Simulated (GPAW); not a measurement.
**TePt in GPAW: convergence with smearing width (eV)**

Input of the first run (smearing width (eV) 0.5); the others differ in this setting and in those tied to it:

File run.py:

```python
from ase import Atoms
from ase.dft.bandgap import bandgap
from ase.io import write
from ase.units import GPa
from gpaw import GPAW, PW

atoms = Atoms(['Pt', 'Te'],
              cell=[[0.0, 3.24504255, 3.24504255],
                    [3.24504255, 0.0, 3.24504255],
                    [3.24504255, 3.24504255, 0.0]],
              scaled_positions=[[0.0, 0.0, 0.0],
                                [0.25, 0.25, 0.25]],
              pbc=True)

calc = GPAW(mode=PW(600),
            xc='PBE',
            kpts={'size': (7, 7, 7), 'gamma': True},
            occupations={'name': 'methfessel-paxton', 'order': 0, 'width': 0.5},
            nbands=22,
            convergence={'density': 1e-05, 'energy': 1e-05},
            maxiter=100,
            txt='gpaw.txt')
atoms.calc = calc
energy = atoms.get_potential_energy()
forces = atoms.get_forces()
stress = atoms.get_stress()
calc.write('gs.gpw')
write('result.traj', atoms)
print(f'Energy: {energy:.6f} eV')
print('Forces (eV/A):')
print(forces.round(4))
print('Stress (GPa):', (stress / GPa).round(3))
print('Fermi level:', round(calc.get_fermi_level(), 4), 'eV')
print(f'Gap: {bandgap(calc)[0]:.4f} eV, direct: {bandgap(calc, direct=True)[0]:.4f} eV')
```

Potentials or basis: GPAW PAW data sets (gpaw-data 1.2.1), pw.

Run with:

```console
$ OMP_NUM_THREADS=1 python run.py
```

Measurements of this composition are mostly on another form, of space group No. 166.

Hardware: 1 thread of Arm Neoverse V1 (shared host).

Question: The values tried are 0.5, 0.3, 0.2, 0.15, 0.1, 0.05, 0.025, 0.01, loosest first. From which on does the pressure stay within 0.1 GPa of the tightest run that finished?

Answer: From 0.2 on.

```csv
smearing width (eV),"energy less the tightest run, at zero smearing (meV/atom)",pressure (GPa),SCF cycles,CPU time (s),peak memory (GiB)
0.5,-0.22,-10.14,10,23,0.17
0.3,0.69,-10.45,10,23,0.17
0.2,0.51,-10.57,10,23,0.17
0.15,0.58,-10.61,10,23,0.17
0.1,0.50,-10.64,10,23,0.17
0.05,-0.01,-10.65,10,23,0.17
0.025,-0.06,-10.66,10,23,0.17
0.01,0.00,-10.66,10,22,0.17
```

Against the tightest run, the energy stays within 1 meV/atom from 0.5 on. Narrower smearing needs a denser k mesh, so at a fixed mesh the narrowest width isn't the most accurate. The tightest run that finished is the yardstick and may itself not be fully converged.

The run has no spin-orbit coupling, so splittings on Pt, Te are missing.
